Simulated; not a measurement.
**Equation of state of manganese, diamond**

Method: DFT, revPBE, plane waves (420 eV) with PAW, scalar-relativistic. The PAW files were generated under PBE, with cores re-solved for the functional.

The cell is scaled uniformly from the relaxed one, with fractional coordinates and shape fixed. Energies are extrapolated to zero smearing, pressures are those at the given smearing. Magnetic state: spin not included. It is not the lowest magnetic state of this structure.

```csv
V (Å³/atom),E − E₀ (meV/atom),P (GPa)
13.602,118.4,23.00
14.220,48.4,13.68
14.838,11.0,6.13
15.457,0.0,0.01
16.075,10.4,-4.95
16.693,38.2,-8.98
17.311,80.1,-12.23
```

Fit a third-order Birch-Murnaghan equation.

V₀ = 15.44 Å³/atom, B₀ = 139 GPa, B₀′ = 4.2.

Cost: 7 timed runs behind this (revPBE equation of state) took 1.7 to 3 s of wall time each (median 2.2 s), on 2 threads of Intel Xeon Platinum 8259CL (Skylake/Cascade Lake). Shared hosts; development build.
